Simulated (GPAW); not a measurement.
Runs of GPAW 26.7.0 on CuO. The structure is cubic, space group F-43m (No. 216). Conventional cell: a = 4.655 Å, b = 4.655 Å, c = 4.655 Å, α = 90.00°, β = 90.00°, γ = 90.00°. Cu (site symmetry -43m) has 4 O at 2.02 Å as nearest neighbours. O (site symmetry -43m) has 4 Cu at 2.02 Å as nearest neighbours. Measurements of this composition are mostly on another form, of space group No. 15.

```csv
level,U,pressure (GPa)
PBE+U,Cu d U = 1 eV,-8.4
PBE+U,Cu d U = 2 eV,-8.3
PBE+U,Cu d U = 6 eV,(a)
PBE+U,Cu d U = 4 eV,-8.1
PBE+U,Cu d U = 5 eV,-7.9
PBE+U,Cu d U = 3 eV,-8.2
PBE+U,Cu d U = 8 eV,-7.4
PBE,-,(b)
```

Alike in all rows: task band structure; potentials or basis GPAW PAW data sets (gpaw-data 1.2.1), pw; no spin polarisation; cell as given; k mesh 10 × 10 × 10; cutoff (eV) 800; smearing fermi-dirac 0.05 eV.

Estimate the missing entries.

(a) -7.8; (b) -8.5.

Caveats: with this Cu data set, volumes or pressures lay over 1.5 % or 2 GPa off other programs in two to four cells of ten; an odd number of electrons without spin polarisation forces a metal; a magnetic or distorted state may lie lower; the run has no spin polarisation; U without spin polarisation on a metal has little footing (some runs).

Wall time of the runs with 2 atoms in the input: PBE+U band structure (7 runs), 43 to 45 s each; PBE band structure, 44 s. They ran on one thread of Arm Neoverse V2. The times give a sense of scale, and aren't a controlled comparison. The hosts were shared with other jobs, which can slow a run.
